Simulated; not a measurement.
# NbSe2I: from a guess to a relaxed structure

All numbers below come from DFT PBE, scalar-relativistic, plane waves, PAW. Cutoff 420 eV, Gaussian smearing, Γ-centred meshes. Cell and atoms relax first on a coarse mesh, the cell is then made exact in the group found at 0.06 to 0.08 Å, and last on a converged mesh; the steps can't lower the symmetry of their start. No spin polarisation.

The guess for NbSe2I was made by a generator: species swapped into a database cell of LiVS2 (P-3m1, No. 164), with I on the Li sites, Nb on the V sites and Se on the S sites. Its size is a rough estimate.

```
CELL_PARAMETERS angstrom
3.98126 0.00000 0.00000
-1.99063 3.44787 0.00000
0.00000 0.00000 7.22934
ATOMIC_POSITIONS crystal
Nb 0.00000 0.00000 0.00000
Se 0.33333 0.66667 0.23500
Se 0.66667 0.33333 0.76500
I 0.00000 0.00000 0.50000
```

The zero of energy is the elements' standard structures at the same level; no fitted shifts are applied.

Question: Where does the relaxation end?

Answer: The symmetry stays P-3m1 (No. 164). The volume per atom grows by 16.4 %, from 24.8 to 28.9 Å³. The shortest distance goes from 2.86 Å (Nb–Se) to 2.61 Å (Nb–Se). The ratio c/a of the conventional cell changes by a factor of 1.75. Conventional cell: a = 3.473 Å, c = 11.055 Å. Nb has 6 Se at 2.61 Å; around Se lie 3 Nb at 2.61 Å, 6 Se at 3.47 Å, 3 Se at 3.90 Å, 3 I at 4.34 Å and 3 Nb at 4.35 Å; I has 6 I at 3.47 Å and 6 Se at 4.34 Å.

```
CELL_PARAMETERS angstrom
3.47325 0.00000 0.00000
-1.73662 3.00792 0.00000
0.00000 0.00000 11.05497
ATOMIC_POSITIONS crystal
Nb 0.00000 0.00000 0.00000
Se 0.33333 0.66667 0.15146
Se 0.66667 0.33333 0.84854
I 0.00000 0.00000 0.50000
```

Question: How does it come out in energy, and is it a metal?

Answer:

| Item | Value |
| --- | --- |
| Energy over the elements | −0.56 eV/atom |
| Gap on the 12×12×4 mesh of the 4-atom cell | 0 eV (a metal) |

The last run used Gaussian smearing of 0.10 eV. No dispersion correction is applied, so the spacing and binding between layers, chains or molecules are poorly described. These runs have no spin–orbit coupling, which can matter for I. The reference forms of I and Se are held partly by dispersion forces, which this level lacks. A structure relaxed within its symmetry needn't be a true minimum. Another cell of the same search, in Cmcm, lies 80 meV/atom lower, so this cell isn't the stable form at this level.

Wall time of the runs, where recorded: PBE single point (4 atoms), 9.4 s; PBE cell relaxation (3 runs, 4 to 8 atoms), 46 s to 4.8 min each. They ran on one thread of Arm Neoverse V2. Launch command: `dft run input.yaml --threads 1 --pin off --max-ram 2560MiB --backend cpu --events-out ev --progress --plain --runs-dir out`. This isn't a like-for-like benchmark. The hosts were shared, so the times are rough. The program was a development build.
